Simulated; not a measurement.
# Turning moments in MnNi

MnNi is taken as a test cell of our own (not relaxed), 2 atoms in the cell.

```
CELL_PARAMETERS angstrom
2.54140 0.00000 0.00000
0.00000 2.54140 0.00000
0.00000 0.00000 3.59410
ATOMIC_POSITIONS crystal
Ni 0.00000 0.00000 0.00000
Mn 0.50000 0.50000 0.50000
```

Atoms are numbered from 1 in the order listed.

Method: DFT, PBE, norm-conserving potentials, plane waves, scalar-relativistic in a development build ahead of 0.2.0.

```yaml
plane_wave_cutoff: 1400 eV
k_point_mesh: 4×4×3 (Γ-centred)
occupations: Fermi–Dirac smearing, 0.03 eV
valence_electrons: 33
```

Site vectors of these older runs were integrated over wider regions than atomic spheres, and need not add up to the total.

The mesh is coarse, so energy differences (and at times their sign) aren't converged.

Spins are non-collinear; moments are vectors (x, y, z) in μB. Without spin–orbit coupling a common rotation of all moments costs nothing, so only their relative directions matter.

The default search lets the program follow hints of a lower state (another filling of open shells, a soft direction), where it sees any. With a search on, the program may also reshape the start on open shells.

Only this run was made, so its end need not be the lowest state of the cell.

(1) Start Ni1 (-0.08, -2.60, -0.07), Mn2 (0.59, 0.80, 0.99); default search for lower states. What happens?

Results:

(1) It converges in 29 iterations: sizes Ni1 0.42, Mn2 2.12 μB (all parallel), net moment 2.59 μB; the program warns that the starting moments weren't kept.

The PBE single point behind this (2 atoms in its input) took 18 s (wall time) on 2 threads (processor not recorded).
